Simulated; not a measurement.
Recipe of this trial structure of Si₃N₄: ordered vacancies on the cation sites of tungsten carbide (P-6m2, No. 187) (occupants of the shared sites, in ratio, Si: 3, vacant: 1). Lengths were set from tabulated atomic sizes, so they are only a guess.

Space group P-6m2 (No. 187). a = 5.511 Å, b = 5.511 Å, c = 2.700 Å, α = 90.00°, β = 90.00°, γ = 120.00°
```csv
atom,site,symmetry,x,y,z
Si,3j,mm2,0.5000,0.5000,0.0000
N,3k,mm2,0.6667,0.8333,0.5000
N,1f,-6m2,0.6667,0.3333,0.5000
```

Theory: DFT PBE, scalar-relativistic, plane waves, PAW. Cutoff 420 eV, Gaussian smearing, Γ-centred meshes. Cell and atoms relax first on a coarse mesh and then on a finer one. In between, the cell is made exact in the group found at 0.06 Å. In metals the finer mesh still leaves noise of several meV/atom or more. The steps can't lower the symmetry of their start. No spin polarisation in the relaxation; trial moments died out in a coarse test.

A guess keeps its type if space group and coordination stay and the shape of the cell changes little (axis ratios within about 15 %, angles within 6°); the volume may change.

Problem. Does it keep its structure type, or change into something else?

Solution. It keeps its type. The symmetry stays P-6m2 (No. 187). The volume per atom shrinks by 9.5 %, from 10.1 to 9.2 Å³. The shortest distance goes from 2.09 Å (Si–N) to 1.93 Å (Si–N). The ratio c/a of the conventional cell changes by a factor of 0.95. Counting neighbours within 15 % of an atom's shortest distance, the start has N 4/6, Si 6 and the end N 4/6, Si 6.

The last run used a 12×12×14 mesh (in the run's order of axes) for its 7-atom cell and Gaussian smearing of 0.10 eV. A structure relaxed within its symmetry needn't be a true minimum. Another cell of Si3N4 relaxed alike, in R3, lies 1.16 eV/atom lower, so this cell isn't the stable form at this level.

In counts of neighbours, a slash parts the counts of unlike sites.

Wall times with 7 atoms in the input, where recorded: PBE single point (3 runs), 4.8 to 23 s each; PBE cell relaxation (3 runs), 47 s to 4.1 min each. They ran on one thread of Intel Xeon Platinum 8259CL (Skylake/Cascade Lake). Launch command: `dft run input.yaml --threads 1 --pin off --max-ram 2048MiB --backend cpu --events-out ev --progress --plain --runs-dir out`. This isn't a like-for-like benchmark. The hosts were shared with other jobs. The program was a development build.
